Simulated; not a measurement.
# Energy ranking of In7O structures

Computed with DFT PBE, scalar-relativistic, plane waves, PAW. All cells share a 420 eV cutoff and Γ-centred k meshes spaced at most about 0.3 Å⁻¹ (about 0.25 or finer for metals, 2π included). No spin polarisation.

Energies over the elements count from the elements' standard structures at the same level (O₂ as a molecule), with no fitted energy shifts.

These are static total energies at zero pressure. Larger cells and other orderings weren't all tried, so the list isn't exhaustive.

Invented guesses were relaxed alike, and ends that match in structure were merged. ΔE counts from the first row. Coordination counts In atoms around O (those within 1.25 times the shortest such distance or 1.15 times the sum of covalent radii, 1.27 where that leaves under three; the shortest distance is added where it exceeds 1.18 times the sum of covalent radii). The ends were matched against large subsets of the Crystallography Open Database and the Materials Project, so a missing match doesn't prove that a structure is unreported.

```csv
#,reached from,type and space group,atoms,Å³/atom,coordination,ΔE (meV/atom),gap on mesh (eV),in databases
1,a cell proposed by chemical analogy,P-3m1 (No. 164),8,24.6,O 6 from 2.5 Å,0,0.00,no match
2,a cell proposed by chemical analogy,R-3 (No. 148),8,24.9,O 6 from 2.5 Å,54,0.00,no match
3,random cell,F-43m (No. 216),8,28.1,O 6 from 2.5 Å,126,0.00,no match
```

The lowest: Space group P-3m1 (No. 164), trigonal, a = 3.349 Å, c = 20.299 Å. In on a site of symmetry 3m is surrounded by 3 O at 2.47 Å and 12 In at 3.35–3.63 Å; In on a second site of symmetry 3m is surrounded by 12 In at 3.35–3.47 Å; In on a site of symmetry -3m is surrounded by 12 In at 3.35–3.39 Å; In on a third site of symmetry 3m is surrounded by 12 In at 3.35–3.53 Å; O has 6 In at 2.47 Å. Its energy over the elements is −0.24 eV/atom. It lies below the elements, which doesn't yet make it stable against other compounds or structures. An observed structure of this formula, if there is one, may be missing.

```
CELL_PARAMETERS angstrom
3.34921 0.00000 0.00000
-1.67460 2.90050 0.00000
0.00000 0.00000 20.29908
ATOMIC_POSITIONS crystal
In 0.33333 0.66667 0.07573
In 0.66667 0.33333 0.92427
In 0.66667 0.33333 0.63715
In 0.00000 0.00000 0.50000
In 0.33333 0.66667 0.36285
In 0.66667 0.33333 0.22104
In 0.33333 0.66667 0.77896
O 0.00000 0.00000 0.00000
```

The second: Space group R-3 (No. 148), trigonal, a = 9.035 Å, c = 8.449 Å. Around In on a site of symmetry 1 lie 1 O at 2.48 Å and 12 In at 3.21–3.59 Å; around In on a site of symmetry -3 lie 12 In at 3.37–3.46 Å; around O lie 6 In at 2.48 Å. Counting In atoms around O, the first and the second both have O 6 from 2.5 Å. Cells relaxed within their symmetry can be saddle points. Some types were kept out of the candidates beforehand, so the set may lack a known form.
